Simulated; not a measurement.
Theory: DFT PBE, scalar-relativistic, plane waves, PAW. All cells share a 420 eV cutoff and Γ-centred k meshes spaced at most about 0.3 Å⁻¹ (about 0.25 or finer for metals, 2π included). No spin polarisation.

Each guess is relaxed in cell and atoms at zero pressure, on a coarse mesh first where it starts far from rest and then on a converged one. The steps can't lower the symmetry of the start, but it can rise. Energies are static (0 K, no zero-point motion).

Two unrelaxed guesses for Si2Cl:

A.

```xyz
3
Lattice="-2.7506 2.7506 2.1864 2.7506 -2.7506 2.1864 2.7506 2.7506 -2.1864" Properties=species:S:1:pos:R:3 pbc="T T T"
Si    0.0000    2.7506    1.0932
Si    2.7506    0.0000    1.0932
Cl    0.0000    0.0000    2.1864
```

B.

```xyz
3
Lattice="3.6560 0.0000 0.0000 0.0000 3.6560 0.0000 0.0000 0.0000 4.5415" Properties=species:S:1:pos:R:3 pbc="T T T"
Si    1.8280    1.8280    2.2707
Si    1.8280    1.8280    0.0000
Cl    0.0000    0.0000    2.2707
```

Question: Which guess leads to the lower structure, and by how much?

Answer: B ends lower, by 220 meV/atom. A: I4/mmm at 22.1 Å³/atom → I4/mmm at 22.5 Å³/atom; B: P4/mmm at 20.2 Å³/atom → P4/mmm at 21.6 Å³/atom. Counting Cl atoms around Si (those within 1.25 times the shortest such distance or 1.15 times the sum of covalent radii, 1.27 where that leaves under three; the shortest distance is added where it exceeds 1.18 times the sum of covalent radii; a slash parts the counts of unlike sites), the end of A has Si 4 from 2.9 Å and the end of B has Si 4 from 2.5 Å/8 from 3.6 Å. The end of A and the end of B both hold Si–Si chains. End of A. Conventional cell: a = 5.252 Å, c = 4.903 Å. Si is surrounded by 2 Si at 2.45 Å and 4 Cl at 2.90 Å; around Cl lie 8 Si at 2.90 Å. End of B. Conventional cell: a = 3.597 Å, c = 5.011 Å. Si on its first site has 2 Si at 2.51 Å and 4 Cl at 2.54 Å; Si on its second site has 2 Si at 2.51 Å; Cl has 4 Si at 2.54 Å.

Ends held by symmetry can be saddle points. Neither end is the lowest form computed: that has space group R-3m (No. 166) and lies 0.75 eV/atom below the better end. Even the lowest of the cells shown lies +0.65 eV/atom against the elements. In P4/mmm, I4/mmm an odd number of electrons in the primitive cell allows no gap without spin; a larger cell or a magnetic state could open one. Some candidate types were left out of the draw beforehand, so a known form may be missing.
